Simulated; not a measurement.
The elements of this relaxed trial crystal are hidden behind letters.

```
lattice vectors (Å)
   2.1104   -5.4106    0.0000
   2.1104    5.4106    0.0000
   0.0000    0.0000    9.7647
fractional positions
X 0.1509 0.8491 0.9629
X 0.1509 0.8491 0.5371
X 0.7281 0.2719 0.7500
X 0.8491 0.1509 0.0371
X 0.8491 0.1509 0.4629
X 0.2719 0.7281 0.2500
Z 0.9270 0.0730 0.8168
Z 0.6672 0.3328 0.9578
Z 0.9270 0.0730 0.6832
Z 0.6672 0.3328 0.5422
Z 0.0730 0.9270 0.1832
Z 0.3328 0.6672 0.0422
Z 0.0730 0.9270 0.3168
Z 0.3328 0.6672 0.4578
Z 0.1860 0.8140 0.7500
Z 0.8140 0.1860 0.2500
```

Method: DFT PBE, scalar-relativistic, plane waves, PAW. The final run on the 16-atom cell used 420 eV, a Γ-centred 8×8×4 mesh, 0.10 eV smearing and no spin polarisation.

```
Space group                               : Cmcm (No. 63)
Conventional cell                         : a = 4.221 Å, b = 10.821 Å, c = 9.765 Å
Volume per atom                           : 13.94 Å³
Density                                   : 5.05 g/cm³
Formation energy                          : +0.43 eV/atom
Gap on the 8×8×4 mesh of the 16-atom cell : 0 eV (a metal)
```

Energies are uncorrected and count from the elements' standard states at the same level.

**Question.** X is a d-block element of period 5 and Z is a p-block element of period 2. Which elements are they?

**Answer.** X = Nb, Z = C, so the formula is Nb3C5. Density times volume gives a mean mass of 5.05 × 13.94/1.6605 = 42.4 u per atom, and this set has 42.3 u. Among the elements that the hints allow, noble gases aside, only these give it. Around Nb on a site of symmetry m lie 4 C at 2.11–2.12 Å and 1 C at 2.31 Å; around Nb on a site of symmetry m2m lie 6 C at 2.13–2.25 Å; C on a site of symmetry m has 1 C at 1.30 Å and 2 Nb at 2.25–2.31 Å; 2 more sites not described.

Symmetry constrained the relaxation, so the result can be a saddle point. Another cell of the same search, in Pmmm, lies 0.40 eV/atom lower, so this cell isn't the stable form at this level.

Wall times, where recorded: PBE single point (16 atoms), 72 s; PBE cell relaxation (3 runs, 8 to 16 atoms), 2.3 to 13 min each. They ran on one thread of Arm Neoverse V2. Launch command: `dft run input.yaml --threads 1 --pin off --max-ram 2560MiB --backend cpu --events-out ev --progress --plain --runs-dir out`. Each time covers all that its run computed. The hosts were shared, and the program was a development build.
